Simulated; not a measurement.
Computed with DFT PBE, scalar-relativistic, plane waves, PAW. All cells share a 420 eV cutoff and Γ-centred k meshes spaced at most about 0.3 Å⁻¹ (about 0.25 or finer for metals, 2π included). No spin polarisation in the final relaxations.

These are static total energies at zero pressure. All come from trial cells, and lower structures may exist.

Question: Which of these relaxed structures of Ti3Si2 is the lowest in energy?
A.

```
Ti Si
1.0
     6.50029    0.00000    0.00000
    -3.25015    5.62942    0.00000
     0.00000    0.00000    4.46758
Ti Si
6 4
Direct
  0.89724 0.59908 0.75000
  0.10276 0.40092 0.25000
  0.70184 0.10276 0.75000
  0.29816 0.89724 0.25000
  0.40092 0.29816 0.75000
  0.59908 0.70184 0.25000
  0.33333 0.66667 0.75000
  0.66667 0.33333 0.25000
  0.00000 0.00000 0.00000
  0.00000 0.00000 0.50000
```

B.

```
Ti Si
1.0
     5.00454    0.00000    0.00000
    -2.50227    4.33406    0.00000
     0.00000    0.00000    4.13535
Ti Si
3 2
Direct
  0.34744 0.34744 0.50000
  0.65256 0.00000 0.50000
  0.00000 0.65256 0.50000
  0.33333 0.66667 0.00000
  0.66667 0.33333 0.00000
```

C.

```
Ti Si
1.0
     4.31360    0.00000    0.00000
    -2.15680    3.73569    0.00000
     0.00000    0.00000    5.42963
Ti Si
3 2
Cartesian
  0.0000 0.0000 4.1307
  0.0000 0.0000 1.2989
  2.1568 1.2452 0.0000
  2.1568 1.2452 2.7148
  0.0000 2.4905 0.0000
```

D.

```
Ti Si
1.0
     4.30785    0.00000    0.00000
    -2.15392    3.73071    0.00000
     0.00000    0.00000    5.28565
Ti Si
3 2
Direct
  0.33333 0.66667 0.68239
  0.66667 0.33333 0.31761
  0.00000 0.00000 0.00000
  0.33333 0.66667 0.20075
  0.66667 0.33333 0.79925
```

Answer: A. It has space group P6_3/m (No. 176); the next, D, with space group P-3m1 (No. 164), lies 14 meV/atom higher. Counting Si atoms around Ti (those within 1.25 times the shortest such distance or 1.15 times the sum of covalent radii, 1.27 where that leaves under three; a slash parts the counts of unlike sites), the lowest has Ti 5 and the next has Ti 5/6. The lowest holds Si–Si chains (shortest 2.23 Å); in the next the shortest Si–Si distance is 3.27 Å.

For metals, differences of a few meV/atom aren't resolved. A magnetic state wasn't ruled out in cells without spin, among them P-6m2. Cells relaxed within their symmetry can be saddle points. Some candidate types were left out of the draw beforehand, so a known form may be missing.

Timing: 4 of the runs behind this (PBE cell relaxation; inputs of 5 to 10 atoms) took 3.1 to 3.7 min of wall time each, on one thread of Intel Xeon at 2.5 GHz (Skylake/Cascade Lake). Launch command: `dft run input.yaml --threads 1 --pin off --max-ram 2560MiB --backend cpu --events-out ev --progress --plain --runs-dir out`. The hosts were shared, so the times are rough. The program was a development build.
